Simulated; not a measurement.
Put Be₃Se₄ in P6_3/m (No. 176): Be on 6h; Se on 2c and 6h. This trial cell of Be₃Se₄ was written down by chemical analogy.

These are results of an electronic-structure code, DFT PBE, scalar-relativistic, plane waves, PAW, not measurements. Cutoff 420 eV, Γ-centred mesh, Gaussian smearing, no spin polarisation.

The zero of energy is the elements' standard structures at the same level; no fitted shifts are applied.

Problem. Give the relaxed lattice parameters and positions.

Solution.

Space group P6_3/m (No. 176). a = 9.733 Å, b = 9.733 Å, c = 3.631 Å, α = 90.00°, β = 90.00°, γ = 120.00°
```csv
atom,site,symmetry,x,y,z
Be,6h,m..,0.4025,0.1800,0.7500
Se,2c,-6..,0.6667,0.3333,0.7500
Se,6h,m..,0.3077,0.3448,0.7500
```

Around Be lie 4 Se at 2.18–2.24 Å; Se on a site of symmetry -6 is surrounded by 3 Be at 2.24 Å; Se on a site of symmetry m has 3 Be at 2.18–2.21 Å. Another local minimum with the same sites may exist.

Problem. Where does its energy lie, and is it a metal?

Solution. The formation energy is −0.40 eV/atom and the gap on the 6×6×8 mesh of the 14-atom cell is 0 eV (a metal).

The last run used Gaussian smearing of 0.10 eV. The reference form of Se is held partly by dispersion forces, which this level lacks. A structure relaxed within its symmetry needn't be a true minimum. Another cell of the same search, in Pmn2_1, lies 114 meV/atom lower, so this cell isn't the stable form at this level.

Cost: 3 of the runs behind this (PBE cell relaxation; inputs of 14 atoms) took 28 s to 2.6 min of wall time each, on one thread of Intel Xeon 6975P-C (Granite Rapids). Launch command: `dft run input.yaml --threads 1 --pin off --max-ram 2560MiB --backend cpu --events-out ev --progress --plain --runs-dir out`. The hosts were shared with other jobs. The program was a development build.
